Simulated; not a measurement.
The cell is CaHfO₃, cubic perovskite; cell and atoms were relaxed with r2SCAN. It is cubic, Pm-3m (No. 221); a = 4.082 Å in the conventional setting, 13.60 Å³ an atom. Ca has 12 O at 2.89 Å; Hf has 6 O at 2.04 Å; O has 2 Hf at 2.04 Å and 4 Ca at 2.89 Å.

```yaml
crystal:
  lattice:
    - [4.08186, 0.00000, 0.00000]
    - [0.00000, 4.08186, 0.00000]
    - [0.00000, 0.00000, 4.08186]
  atoms:
    - { symbol: Ca, position: [0.00000, 0.00000, 0.00000] }
    - { symbol: Hf, position: [0.50000, 0.50000, 0.50000] }
    - { symbol: O, position: [0.50000, 0.50000, 0.00000] }
    - { symbol: O, position: [0.50000, 0.00000, 0.50000] }
    - { symbol: O, position: [0.00000, 0.50000, 0.50000] }
```

5 runs of a PAW code on this cell differ in the functional (and in the settings that go with it). Levels are in eV from each run's valence top; v1 is the last filled band, c1 the first empty one.

Run A, mean stress +0.4 GPa (compression positive):

| point | v4 | v3 | v2 | v1 | c1 | c2 |
| --- | --- | --- | --- | --- | --- | --- |
| Γ | -1.06 | -0.33 | -0.33 | -0.33 | 6.07 | 6.08 |
| X | -2.17 | -1.71 | -0.51 | -0.51 | 6.87 | 7.98 |
| M | -1.83 | -1.83 | -1.03 | -0.08 | 8.16 | 8.37 |
| R | -4.26 | 0.00 | 0.00 | 0.00 | 7.74 | 7.74 |

Run B, mean stress -1.9 GPa (compression positive):

| point | v4 | v3 | v2 | v1 | c1 | c2 |
| --- | --- | --- | --- | --- | --- | --- |
| Γ | -1.09 | -0.35 | -0.35 | -0.35 | 6.49 | 6.49 |
| X | -2.20 | -1.72 | -0.53 | -0.53 | 7.26 | 8.41 |
| M | -1.84 | -1.84 | -1.06 | -0.08 | 8.61 | 8.79 |
| R | -4.28 | 0.00 | 0.00 | 0.00 | 8.19 | 8.19 |

Run C, mean stress +4.0 GPa (compression positive):

| point | v4 | v3 | v2 | v1 | c1 | c2 |
| --- | --- | --- | --- | --- | --- | --- |
| Γ | -0.96 | -0.21 | -0.21 | -0.21 | 3.74 | 3.74 |
| X | -1.96 | -1.59 | -0.37 | -0.37 | 4.53 | 5.36 |
| M | -1.66 | -1.66 | -0.81 | -0.08 | 5.42 | 5.60 |
| R | -3.92 | 0.00 | 0.00 | 0.00 | 5.08 | 5.08 |

Run D, mean stress 0.0 GPa (compression positive):

| point | v4 | v3 | v2 | v1 | c1 | c2 |
| --- | --- | --- | --- | --- | --- | --- |
| Γ | -1.00 | -0.24 | -0.24 | -0.24 | 4.30 | 4.30 |
| X | -2.01 | -1.61 | -0.41 | -0.41 | 5.07 | 5.96 |
| M | -1.69 | -1.69 | -0.87 | -0.07 | 6.05 | 6.20 |
| R | -3.97 | 0.00 | 0.00 | 0.00 | 5.71 | 5.71 |

Run E, mean stress +0.3 GPa (compression positive):

| point | v4 | v3 | v2 | v1 | c1 | c2 |
| --- | --- | --- | --- | --- | --- | --- |
| Γ | -1.07 | -0.34 | -0.34 | -0.34 | 5.33 | 5.33 |
| X | -2.16 | -1.69 | -0.52 | -0.52 | 6.10 | 7.21 |
| M | -1.81 | -1.81 | -1.03 | -0.07 | 7.37 | 7.59 |
| R | -4.23 | 0.00 | 0.00 | 0.00 | 6.96 | 6.96 |

Task: Match the runs to PBE, r2SCAN, HSE06, PBE0, r2SCAN0.

Result: A is PBE0, B is r2SCAN0, C is PBE, D is r2SCAN, E is HSE06. In order of the gap: PBE 3.74, r2SCAN 4.30, HSE06 5.33, PBE0 6.07, r2SCAN0 6.49 eV. The stress vanishes for r2SCAN, which relaxed the cell.

No spin polarisation and no zero-point or thermal motion; the cell was built from a prototype and may be hypothetical.

No spin-orbit coupling is included; it can move band edges with weight on the heavy atoms by tenths of an eV.

The program warns that its thresholds are loose for a hybrid's stress.

The meshes of the hybrids are coarse, so their gaps aren't converged to the digits shown.

Wall time of the runs with 5 atoms in the input, where recorded: PBE band structure, 3.5 s; r2SCAN single point, 4.3 s; PBE relaxation, 14 s; r2SCAN relaxation, 16 s. They ran on 2 threads (processor not recorded). Launch command: `dft run input.yaml --threads 2 --pin off --max-ram 18432MiB --backend cpu --events-out ev --progress --plain --runs-dir out`. This isn't a like-for-like benchmark. The program was a development build.
